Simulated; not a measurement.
YSn3 on several prototypes, a ranking of structure types by relaxed energy

Computed with the program's Python interface.

Notebook, run cell by cell (the value of a cell's last expression is shown):

**Cell 1**
```python
import warnings

import dft as az
import numpy as np
import spglib
```

**Cell 2**
```python
def reo3(A, B, a):
    return (
        az.Lattice.cubic(a)
        .space_group(221)
        .atom(A, [0, 0, 0])
        .atom(B, [0.5, 0, 0])
    )
```

**Cell 3**
```python
def cu3au(a_site, b_site, a):
    return (
        az.Lattice.cubic(a)
        .space_group(221)
        .atom(a_site, [0, 0, 0])
        .atom(b_site, [0, 0.5, 0.5])
    )
```

**Cell 4**
```python
def fe3al(first, second, a):
    return (
        az.Lattice.fcc(a)
        .space_group(225)
        .atom(first, [0, 0, 0])
        .atom(second, [0.5, 0.5, 0.5])
        .atom(second, [0.25, 0.25, 0.25])
        .primitive()
    )
```

**Cell 5**
```python
def compute(name, crystal, relax=True):
    calc = crystal.calculation()
    calc = calc.functional("r2scan").basis(620)
    calc = calc.kpoints(spacing=0.27)
    calc = calc.occupations("fermi_dirac", width=0.1)
    calc = calc.stress()
    calc = calc.band_table()
    if relax:
        calc = calc.relax(force_tolerance=0.01, max_steps=60, cell=True)
    return calc.run(threads=1, pin="off")
```

**Cell 6**
```python
def bulk_modulus(name, outcome, step=0.015):
    # B = -V dP/dV from the pressures of two uniformly scaled cells, atoms held at their fractions
    pressure = []
    for factor in (1 - step, 1.0, 1 + step):
        cell = az.Crystal(lattice=az.Lattice.of(outcome.lattice.cell_ang * factor ** (1 / 3)))
        for site in outcome.report["lattice"]["sites"]:
            cell = cell.atom(site["symbol"], site["position_frac"])
        pressure.append(np.trace(compute(name, cell, relax=False).report["stress_gpa"]) / 3)
    slope, bend = (pressure[0] - pressure[2]) / (2 * step), abs(pressure[0] + pressure[2] - 2 * pressure[1])
    # a jump of mesh or basis between the cells shows as a kink: no modulus then
    return float(slope) if bend < 12 * step**2 * abs(slope) + 0.15 and abs(pressure[1]) < 1.5 else float("nan")
```

**Cell 7**
```python
def space_group(outcome):
    sites = outcome.report["lattice"]["sites"]
    kinds = sorted({site["symbol"] for site in sites})
    cell = (outcome.lattice.cell_ang, [site["position_frac"] for site in sites], [kinds.index(site["symbol"]) for site in sites])
    return spglib.get_spacegroup(cell, symprec=0.01)
```

**Cell 8**
```python
def pressure_gpa(outcome):
    return float(np.trace(outcome.report["stress_gpa"]) / 3)
```

**Cell 9**
```python
warnings.simplefilter("ignore")
```

**Cell 10**
```python
phases = {}
phases["ReO3"] = reo3("Y", "Sn", 5.25)
phases["Cu3Au"] = cu3au("Y", "Sn", 4.81)
phases["Fe3Al"] = fe3al("Y", "Sn", 7.64)
```

**Cell 11**
```python
done = {}
for name, crystal in phases.items():
    try:
        done[name] = compute(name, crystal)
    except az.NonConvergedError as error:
        print(name, "did not converge:", str(error)[:120])
```

**Cell 12**
```python
energy = {name: o.report["energy_sigma0_ev"] / len(o.lattice.sites) for name, o in done.items()}
lowest = min(energy.values())
rows = [(name, len(o.lattice.sites), 1000 * (energy[name] - lowest), space_group(o), pressure_gpa(o), bulk_modulus(name, o)) for name, o in done.items()]
rows.sort(key=lambda row: row[2])
print("     phase       atoms  dE (meV/atom)  space group     P (GPa)     B (GPa)")
for row in rows:
    print(f"{str(row[0]):>10}  {row[1]:10d}  {row[2]:13.1f}  {str(row[3]):>11}  {row[4]:10.2f}  {row[5]:10.0f}")
print("lowest in energy:", rows[0][0])
```
Output:
```text
     phase       atoms  dE (meV/atom)  space group     P (GPa)     B (GPa)
     Cu3Au           4            0.0  Pm-3m (221)       -0.01          62
     Fe3Al           4          303.0  Fm-3m (225)       -0.00          56
      ReO3           4         1096.2  Pm-3m (221)        0.01          21
lowest in energy: Cu3Au
```

Notes:
- For the metals among these phases the mesh is modest: differences between phases can be off by up to 40 meV an atom.
- Pressure is positive in compression.
- The cells are built on prototypes, so most aren't the phase found in nature. Rows bear the name of their start, and a relaxation keeps or raises the symmetry. Differences under about 40 meV an atom lie within the error of mesh and functional.
- The whole script took 4.2 min on 1 thread of Arm Neoverse V1, with other jobs on the host, peak memory 1.2 GiB.
